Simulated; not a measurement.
A relaxed cell of Hf₂Ti₃N₅ is given with its symmetry left out. The cell was found from a structure generator's guess, not taken from experiment.

All numbers below come from an electronic-structure code, DFT PBE, scalar-relativistic, plane waves, PAW. Cutoff 420 eV, Γ-centred mesh, Gaussian smearing, no spin polarisation.

```yaml
crystal:
  lattice:
    - [1.55505, 0.89781, 12.55000]
    - [-1.55505, 0.89781, 12.55000]
    - [0.00000, -1.79562, 12.55000]
  atoms:
    - { symbol: Hf, position: [0.09938, 0.09938, 0.09938] }
    - { symbol: Hf, position: [0.90062, 0.90062, 0.90062] }
    - { symbol: Ti, position: [0.69759, 0.69759, 0.69759] }
    - { symbol: Ti, position: [0.30241, 0.30241, 0.30241] }
    - { symbol: Ti, position: [0.50000, 0.50000, 0.50000] }
    - { symbol: N, position: [0.39760, 0.39760, 0.39760] }
    - { symbol: N, position: [0.00000, 0.00000, 0.00000] }
    - { symbol: N, position: [0.60240, 0.60240, 0.60240] }
    - { symbol: N, position: [0.19914, 0.19914, 0.19914] }
    - { symbol: N, position: [0.80086, 0.80086, 0.80086] }
```

The zero of energy is the elements' standard structures at the same level (N₂ as a molecule); no fitted shifts are applied.

(1) Find its symmetry and describe it.

(2) How far does it lie from the elements in energy?

(3) Is it a metal?

## Answers

(1) R-3m (No. 166), with Hf and Ti ordered on rock salt sites. Conventional cell: a = 3.110 Å, c = 37.650 Å. Around Hf lie 6 N at 2.22–2.23 Å, 6 Ti at 3.11–3.14 Å and 6 Hf at 3.11 Å; Ti on a site of symmetry 3m is surrounded by 6 N at 2.14–2.19 Å, 9 Ti at 2.94–3.11 Å and 3 Hf at 3.14 Å; Ti on a site of symmetry -3m has 6 N at 2.17 Å, 6 Hf at 3.11 Å and 6 Ti at 3.11 Å; N on a site of symmetry 3m has 3 Ti at 2.19 Å and 3 Hf at 2.23 Å; 2 more sites not described.

(2) −1.67 eV/atom. It lies below the elements, which doesn't yet make it stable against other compounds or structures.

(3) Yes, bands cross the Fermi level on the 12×12×12 mesh.

The last run used a 12×12×12 mesh for its 10-atom cell and Gaussian smearing of 0.10 eV. Spin–orbit coupling, which can matter for Hf, is left out. A structure relaxed within its symmetry needn't be a true minimum.

Wall times with 10 atoms in the input, where recorded: PBE single point, 51 s; PBE cell relaxation (2 runs), 4.4 to 7 min each. They ran on 4 threads of Intel Xeon at 2.5 GHz (Skylake/Cascade Lake). Launch command: `dft run input.yaml --threads 4 --pin off --max-ram 8192MiB --backend cpu --events-out ev --progress --plain --runs-dir out`. This isn't a like-for-like benchmark. The hosts were shared with other jobs. The program was a development build.
